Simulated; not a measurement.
All numbers below come from an electronic-structure code, DFT PBE, scalar-relativistic, plane waves, PAW. Cutoff 420 eV, Γ-centred meshes of about 0.25 Å⁻¹ or finer for metals and 0.3 Å⁻¹ for insulators (2π included), Gaussian smearing. No spin polarisation.

Temperature and zero-point effects are left out.

Two relaxed structures of Sb₇S:

A.

```
Sb S
1.0
     4.34814    2.51040    7.43957
    -4.34814    2.51040    7.43957
     0.00000   -5.02080    7.43957
Sb S
14 2
Cartesian
  2.2031 1.2720 6.3422
  -2.1945 1.2670 12.2235
  0.0000 -2.5440 6.3422
  0.0000 0.0000 13.7609
  2.1945 1.2670 12.2235
  -2.2031 1.2720 6.3422
  0.0000 -2.5340 12.2235
  -2.1945 -1.2670 10.0952
  0.0000 2.5440 15.9765
  0.0000 0.0000 8.5578
  2.1945 -1.2670 10.0952
  2.2031 -1.2720 15.9765
  0.0000 2.5340 10.0952
  -2.2031 -1.2720 15.9765
  0.0000 0.0000 20.1293
  0.0000 0.0000 2.1894
```

B.

```
Sb S
1.0
     4.61893    0.00000    0.00000
     0.00000    4.34648    0.00000
    -0.65780    0.00000   12.05203
Sb S
7 1
Direct
  0.60083 0.00000 0.36911
  0.55663 0.00000 0.61429
  0.13404 0.50000 0.62292
  0.02752 0.50000 0.37862
  0.86945 0.00000 0.88431
  0.44615 0.50000 0.89199
  0.34369 0.50000 0.13475
  0.02171 0.00000 0.10402
```

Task: Which form is favoured at zero pressure, and by what margin per atom?

Result: They are level within the accuracy (2 meV/atom apart, with A the lower in these runs). A has space group R-3m (No. 166), 30.5 Å³/atom and no gap on its mesh; B has space group Pm (No. 6), 30.2 Å³/atom and no gap. Counting Sb atoms around S (those within 1.25 times the shortest such distance or 1.15 times the sum of covalent radii, 1.27 where that leaves under three), A and B both have S 3. A and B both hold Sb–Sb nets. Even the lower one lies +0.05 eV/atom against the reference forms of the elements (uncorrected), so neither is stable at this level. Both come from trial cells of a structure search.

For metals, differences of a few meV/atom aren't resolved. These runs have no spin–orbit coupling, which can matter for Sb. Cells relaxed within their symmetry can be saddle points.

Run times: of two of the runs behind this (PBE cell relaxation; inputs of 8 to 16 atoms), the shorter took 29 min of wall time and the longer 31 min, on one thread of Intel Xeon at 2.5 GHz (Skylake/Cascade Lake). Launch command: `dft run input.yaml --threads 1 --pin off --max-ram 2560MiB --backend cpu --events-out ev --progress --plain --runs-dir out`. The hosts were shared, and the program was a development build.
